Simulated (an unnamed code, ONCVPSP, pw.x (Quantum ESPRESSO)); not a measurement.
## From atom to crystal: ONCV potential for Cu

ONCVPSP 4.0.1.1 (patched build) input, shortened (lines: element, Z, core and valence counts, functional; n l f; lmax; l rc ep ncon nbas qcut; lloc lpopt rc5 dvloc0; l nproj debl; icmod fcfact rcfact), PBE, scalar-relativistic:

```
  Cu 29.00    5    3        4      upf
    1    0    2.00
    2    0    2.00
    2    1    6.00
    3    0    2.00
    3    1    6.00
    3    2   10.00
    4    0    0.50
    4    1    0.50
    2
    0    2.00    0.00    4    8    3.50
    1    2.35    0.00    3    8    3.60
    2    1.35    0.00    4    9   11.40
    4    5    1.20    0.00
    0    2    2.60
    1    2    1.90
    2    3    1.10
    0    0.00    0.00
```

Atomic tests: cutoffs needed: 53 Ha and 59 Ha (the cutoffs (Ha) at which the residual kinetic energy of the hardest occupied pseudo-wave falls to 1 and 0.1 mHa per electron); ghost test: no bound ghost flagged; GHOST(+) flagged for s at 38.7 eV, p at 103.3 eV; configuration tests: 1 of 4 tests not solved or not reliable.

Crystal test: bcc Cu in pw.x 7.5, no spin, 16³ k-points, Fermi–Dirac smearing 0.01 Ry, cutoffs 140/560 Ry. The reference is all-electron LAPW (unnamed code) with the same functional, mesh and smearing; V0 and B0 come from Birch–Murnaghan fits to the pressures at five volumes. Errors are pseudo minus all-electron; Δ is the rms difference of the E(V) curves that follow from these fits, minima aligned, over ±6 % about the mean V0. Mesh and smearing are coarse, so the numbers serve the comparison and aren't converged zero-temperature values; the lattice is a test structure that the element need not adopt.

All-electron: a0 = 2.885 Å (V0 = 12.01 Å³/atom), B0 = 138.4 GPa.

Task: How far does the potential miss the all-electron equation of state?

Result: mean pressure error (GPa): -30.07. The pressure does not cross zero within the volumes sampled, so no fit is given. This is a poor potential for the solid. The generator flags a localised state at positive energy (s at 39 eV). Atomic configuration tests: 1 of 4 tests not solved or not reliable.

| V (Å³/atom) | P all-electron (GPa) | P pseudo (GPa) |
| --- | --- | --- |
| 11.418 | 7.97 | -6.32 |
| 11.719 | 3.63 | -20.44 |
| 12.019 | -0.10 | -31.92 |
| 12.319 | -3.30 | -41.01 |
| 12.620 | -6.04 | -48.49 |

Task: At the middle volume, how do free energy and pressure move when the wave cutoff is lowered (ecutrho kept at four times it)?

Result:

```tsv
cutoff (Ry)	shift of F (meV/atom)	shift of P (GPa)
63	+33488.8	-1482.42
84	+4789.5	-386.54
112	+92.0	-17.24
```

The run at the middle volume (145 k-points, 12 iterations) took about 2.1 min on one core of a shared host (Neoverse-N1, 64 threads, 124 GiB, load 51).
